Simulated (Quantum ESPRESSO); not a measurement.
**CrB: equation of state with rev-vdW-DF2**

Crystal: CrB.

```
Cr B
1.0
     0.00000    2.07968    2.07968
     2.07968    0.00000    2.07968
     2.07968    2.07968    0.00000
Cr B
1 1
Direct
  0.50000 0.50000 0.50000
  0.00000 0.00000 0.00000
```

The cell was built by a generator and needn't be a form met in nature.

```json
{"Program": "Quantum ESPRESSO 7.5", "Task": "equation of state", "Functional": "rev-vdW-DF2", "Potentials or basis": "PseudoDojo 0.4.1 SR PBE standard", "Cutoff": "1279 eV", "Density cutoff": "5116 eV", "k mesh": "9 × 9 × 9", "Occupations": "fermi-dirac, width 0.05 eV", "Spin": "collinear spin, ferromagnetic start", "Starting moments": "[3.0, 0.0] μB"}
```

```yaml
Equilibrium_volume: 8.92 Å³/atom
Bulk_modulus: 265 GPa
Pressure_derivative_of_the_bulk_modulus: 4.1
```

Energy against volume, from the lowest point:
| volume (Å³/atom) | energy (meV/atom) |
| --- | --- |
| 8.455 | 21.04 |
| 8.635 | 7.21 |
| 8.815 | 0.42 |
| 8.995 | 0.00 |
| 9.175 | 5.32 |
| 9.355 | 15.84 |
| 9.534 | 31.04 |

All runs of the series together: 14 min on 1 thread of Arm Neoverse V2 (shared host).

Caveat: the potentials were made for another functional, which shifts forces and pressure.
